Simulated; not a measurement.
# CsH: the cell at several levels of theory

The task here is to estimate one member of a computed series from the others.

The runs shown are made with an electronic-structure code. PAW datasets, plane waves, zero pressure. Note: simulated data, non-magnetic, for a generated structure that need not be the stable one.

### The cell

The sheet's in-plane cell has a = 4.275 Å, b = 4.275 Å (γ = 120.0°), and its outermost atoms lie 0.40 Å apart along the normal. Cs has 3 H at 2.50 Å; H has 3 Cs at 2.50 Å.

Coordinates:

```xyz
2
Lattice="4.2748 0.0000 0.0000 -2.1374 3.7021 0.0000 0.0000 0.0000 16.0000" Properties=species:S:1:pos:R:3 pbc="T T F"
Cs    0.0000    2.4681    8.0000
H     2.1374    1.2340    8.4000
```
Two periodic directions, a and b.

The first run:

input.yaml reads:

```yaml
crystal:
  lattice:
    - [4.2748309332, 0.0, 0.0]
    - [-2.1374154666, 3.702112185, 0.0]
    - [0.0, 0.0, 16.0]
  atoms:
    - { symbol: Cs, position: [0.3333333333, 0.6666666667, 0.5] }
    - { symbol: H, position: [0.6666666667, 0.3333333333, 0.525] }
  periodic: [true, true, false]
kpoints:
  mp_grid: { grid: [6, 6, 1] }
hamiltonian:
  xc: pbe
scf:
  occupations: { method: fermi_dirac, width: 0.02 }
relax:
  f_tol: 0.005
  cell: {}
```

Among the steps run: Relaxation with PBE; Relaxing with r2SCAN; PBEsol: cell and atoms; LDA: cell and atoms; HSE06: cell and atoms.

One table of the session follows, with a row left open; its other results are not shown here.

It belongs to the step «The cells side by side». 

```
 level  a (Å)  area (Å²/atom)
   PBE  5.042          11.006
r2SCAN  5.088          11.209
PBEsol  4.971          10.701
   LDA      ?               ?
 HSE06  5.053          11.055
```

Estimate the missing values for LDA.

As computed: a (Å): 4.874; area (Å²/atom): 10.285. In the column «a (Å)» it is the lowest.

What this shows: The first relaxation changed the area by +39.1 % from the start. LDA gives the smallest cell and r2SCAN the largest; they differ by 9.0 % in area, a mean of 4.4 % in length. LDA's area lies 6.5 % below PBE's.

To keep in mind: Warnings in the runs' records: band table not solved further, structure snapped to symmetry, slab cell height set, xc potential rough in thin density.

Wall-clock times with 2 atoms in the input: LDA relaxation, 12 s; PBEsol relaxation, 13 s; PBE relaxation, 14 s; r2SCAN relaxation, 16 s; HSE06 relaxation, 2 min. They ran on one NVIDIA H100 GPU, with 2 threads of AMD EPYC 7R13 (Zen 3). The times give a sense of scale, and aren't a controlled comparison. The hosts were shared, and the program was a development build.
